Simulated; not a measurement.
Theory: DFT PBE, scalar-relativistic, plane waves, PAW. Cutoff 420 eV, Γ-centred meshes of about 0.25 Å⁻¹ or finer for metals and 0.3 Å⁻¹ for insulators (2π included), Gaussian smearing. No spin polarisation.

Temperature and zero-point effects are left out.

Two relaxed structures of W₅C:

1.

Space group P-6m2 (No. 187). a = 2.835 Å, b = 2.835 Å, c = 12.583 Å, α = 90.00°, β = 90.00°, γ = 120.00°
| atom | site | symmetry | x | y | z |
| --- | --- | --- | --- | --- | --- |
| W | 2i | 3m. | 0.6667 | 0.3333 | 0.1135 |
| W | 2g | 3m. | 0.0000 | 0.0000 | 0.6928 |
| W | 1d | -6m2 | 0.3333 | 0.6667 | 0.5000 |
| C | 1a | -6m2 | 0.0000 | 0.0000 | 0.0000 |

2.

Space group P-3m1 (No. 164). a = 3.013 Å, b = 3.013 Å, c = 11.165 Å, α = 90.00°, β = 90.00°, γ = 120.00°
```
atom  site  symmetry       x       y       z
   W    2d       3m. 0.3333  0.6667  0.1102
   W    1b      -3m. 0.0000  0.0000  0.5000
   W    2d       3m. 0.3333  0.6667  0.6891
   C    1a      -3m. 0.0000  0.0000  0.0000
```

Question: Which would you expect to be lower, and how large is the difference?

Answer: Cell 2 is lower, by 56 meV/atom. Cell 1 has space group P-6m2 (No. 187), 14.6 Å³/atom and no gap on its mesh; cell 2 has space group P-3m1 (No. 164), 14.6 Å³/atom and no gap. Counting W atoms around C (those within 1.25 times the shortest such distance or 1.15 times the sum of covalent radii), cell 1 and cell 2 both have C 6. Even the lower one lies +0.25 eV/atom against the reference forms of the elements (uncorrected), so neither is stable at this level. Both come from trial cells of a structure search, whose lowest cell (I4/mmm, 14.5 Å³/atom) lies 85 meV/atom below the lower of the two.

These runs have no spin–orbit coupling, which can matter for W. Cells relaxed within their symmetry can be saddle points. Some candidate types were left out of the draw beforehand, so a known form may be missing.

The two cells have the same carbon coordination number and nearly the same volume, so neither bond count nor packing density explains the 56 meV/atom. What differs is the geometry: carbon sits in a trigonal prism of W in cell 1 and in an octahedron in cell 2. The prism is the motif of hexagonal WC, but the octahedron is the usual site in the W-rich carbide W₂C, so the order found here is chemically reasonable. The preference can't be credited to carbon alone, because the stacking and spacing of the W layers change too.

The positive formation energy probably reflects the metal sublattice more than weak W–C bonding. Both cells hold W in close-packed layers, whereas its roughly half-filled d band strongly favours bcc, and one carbon per five W atoms offers few W–C bonds to repay that cost. Cell 2 is flattened along the stacking axis relative to ideal close packing, but it keeps its hexagonal layers and this does not bring it close to bcc. The comparison therefore ranks two whole arrangements and doesn't give a site preference for dilute carbon in bcc tungsten.

Run times: 3 of the runs behind this (PBE cell relaxation; inputs of 6 atoms) took 1.8 to 4.3 min of wall time each, on one thread of Arm Neoverse V2. Launch command: `dft run input.yaml --threads 1 --pin off --max-ram 2560MiB --backend cpu --events-out ev --progress --plain --runs-dir out`. The hosts were shared, and the program was a development build.
